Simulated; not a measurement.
## Lattice vibrations of LaC2 at Γ

These are results of DFT PBE, scalar-relativistic, plane waves, PAW, not measurements. Cutoff 420 eV, 16×16×16 k-points (Γ-centred), Fermi-Dirac smearing of 0.15 eV. No spin polarisation. Phonons by linear response, acoustic sum rule imposed.

Relaxed structure:
```xyz
3
Lattice="-1.9765 1.9765 3.2897 1.9765 -1.9765 3.2897 1.9765 1.9765 -3.2897" Properties=species:S:1:pos:R:3 pbc="T T T"
La    0.0000    0.0000    0.0000
C     0.0000    0.0000    2.6425
C     0.0000    0.0000    3.9370
```

The cell has the CaC2 type, in a space group that the Crystallography Open Database lists for this formula; it was reached from a generator's guess. In a metal, frequencies depend on the k mesh and the smearing, soft modes most.

Optical modes at Γ:
| frequency (meV) | degeneracy |
| --- | --- |
| 33.4 | 2 |
| 39.6 | 1 |
| 43.1 | 2 |
| 204.5 | 1 |

All 6 optical modes at Γ are real: no displacement of atoms at fixed cell lowers the energy to second order. Strains and modes at other wave vectors aren't tested by this run.

The PBE phonon run behind this took 6.9 min (wall time) on one thread of Arm Neoverse V1, with a peak memory of 1.6 GiB. Launch command: `dft run input.yaml --threads 1 --pin off --max-ram 2048MiB --backend cpu --events-out ev --progress --plain --runs-dir out`. The host was shared, so the time is rough. The program was a development build.
